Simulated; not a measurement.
These are results of DFT PBE, scalar-relativistic, plane waves, PAW, and for the lanthanide a 4f-in-core norm-conserving potential, in the program, not measurements. Settings: cutoff 690 eV, Γ-centred meshes spaced at most about 0.3 Å⁻¹, and about 0.25 Å⁻¹ or finer for metals (2π included), Gaussian smearing. No spin polarisation.

All energies are static (0 K, no zero-point motion).

Question: Order these relaxed structures of Na₄TmSb by energy, lowest first, with the energy over the lowest of them.
A.

Space group P6/mmm (No. 191). a = 5.625 Å, b = 5.625 Å, c = 6.260 Å, α = 90.00°, β = 90.00°, γ = 120.00°
| atom | site | symmetry | x | y | z |
| --- | --- | --- | --- | --- | --- |
| Na | 4h | 3m. | 0.3333 | 0.6667 | 0.7524 |
| Tm | 1b | 6/mmm | 0.0000 | 0.0000 | 0.5000 |
| Sb | 1a | 6/mmm | 0.0000 | 0.0000 | 0.0000 |

B.

Space group F-43m (No. 216). a = 8.861 Å, b = 8.861 Å, c = 8.861 Å, α = 90.00°, β = 90.00°, γ = 90.00°
```csv
atom,site,symmetry,x,y,z
Na,16e,.3m,0.8752,0.3752,0.8752
Tm,4a,-43m,0.0000,0.0000,0.0000
Sb,4d,-43m,0.2500,0.2500,0.7500
```

C.

Space group P4/mmm (No. 123). a = 9.182 Å, b = 9.182 Å, c = 3.255 Å, α = 90.00°, β = 90.00°, γ = 90.00°
| atom | site | symmetry | x | y | z |
| --- | --- | --- | --- | --- | --- |
| Na | 4k | m.2m | 0.2667 | 0.2667 | 0.5000 |
| Tm | 1b | 4/mmm | 0.0000 | 0.0000 | 0.5000 |
| Sb | 1d | 4/mmm | 0.5000 | 0.5000 | 0.5000 |

D.

Space group P4/mmm (No. 123). a = 5.060 Å, b = 5.060 Å, c = 9.296 Å, α = 90.00°, β = 90.00°, γ = 90.00°
| atom | site | symmetry | x | y | z |
| --- | --- | --- | --- | --- | --- |
| Na | 4i | 2mm. | 0.5000 | 0.0000 | 0.1870 |
| Tm | 1b | 4/mmm | 0.0000 | 0.0000 | 0.5000 |
| Sb | 1c | 4/mmm | 0.5000 | 0.5000 | 0.0000 |

Answer: A (0 meV/atom), B (266 meV/atom), D (404 meV/atom), C (507 meV/atom). Counting Na or Tm atoms around Sb (for each partner element, those within 1.25 times its shortest distance or 1.15 times the sum of covalent radii, where it is the nearest in units of that sum or under 1.3; a plus sign parts groups by distance over the sum of covalent radii): A has Sb 2+12; B has Sb 16; D has Sb 8; C has Sb 4. All come from invented guesses.

Spin–orbit coupling, which can matter for Sb, is left out. Cells relaxed within their symmetry can be saddle points. Some structure types and database cells were kept out of the candidates from the start, so a known form may be missing.

The lanthanide is trivalent by construction, without f bands, f moments or other valences.
